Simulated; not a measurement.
# RaGe2 (MoSi2-type structure)

Method: PBE, scalar-relativistic; no spin polarisation; PAW, 600 eV, Γ-centred 12×12×12 mesh, 0.05 eV Gaussian smearing; PAW files: the program's generated set soft_2.

```cif
data_structure
_symmetry_space_group_name_H-M 'P 1'
_symmetry_Int_Tables_number 1
_cell_length_a 6.5752
_cell_length_b 6.5752
_cell_length_c 6.5752
_cell_angle_alpha 146.920
_cell_angle_beta 146.920
_cell_angle_gamma 47.482
_cell_volume 84.35
loop_
_atom_site_label
_atom_site_type_symbol
_atom_site_fract_x
_atom_site_fract_y
_atom_site_fract_z
_atom_site_occupancy
Ra1 Ra 0.00000 0.00000 0.00000 1
Ge1 Ge 0.29175 0.29175 0.00000 1
Ge2 Ge 0.70825 0.70825 0.00000 1
```

The start was a prototype's sites filled with these elements, not a measured cell.

The geometry was relaxed with PBE and stays fixed; the gap of the first row includes a band path, the others are on their meshes. A negative pressure means that the level wants a smaller cell.

```json
{"level": "PBE", "k-mesh": "12×12×12", "gap (eV)": "metal", "P (GPa)": "0.0", "rough cost (core-min)": "–"}
{"level": "LDA", "k-mesh": "12×12×12", "gap (eV)": "metal", "P (GPa)": "-3.8", "rough cost (core-min)": "1.2"}
{"level": "r²SCAN", "k-mesh": "12×12×12", "gap (eV)": "metal", "P (GPa)": "-0.8", "rough cost (core-min)": "2"}
{"level": "PBEsol", "k-mesh": "12×12×12", "gap (eV)": "metal", "P (GPa)": "-2.5", "rough cost (core-min)": "1.1"}
```

Question: And under PBE with spin–orbit coupling (12×12×12): gap, pressure?

Answer: Gap zero (metallic), pressure -0.1 GPa; cost of the order of 8 core-minutes.

**Reading the ladder.**

To first order a pressure P at this geometry moves the equilibrium volume by ΔV/V ≈ P/B0, with B0 = 41 GPa from PBE's equation of state: r²SCAN −0.77/40.7 = −1.9 %, about 27.6 Å³/atom; PBEsol −2.54/40.7 = −6.2 %, about 26.4 Å³/atom; LDA −3.81/40.7 = −9.4 %, about 25.5 Å³/atom (from 28.12). These are estimates, not relaxations, and those over 6 % overshoot where the cell shrinks, since it stiffens.

The pressures rise from LDA over PBEsol to PBE. The gradient terms favour an uneven density and so weaken the binding; PBEsol's are smaller than PBE's, and LDA has none.

Pressures are a third of the stress tensor's trace; costs are rough, on shared cores.
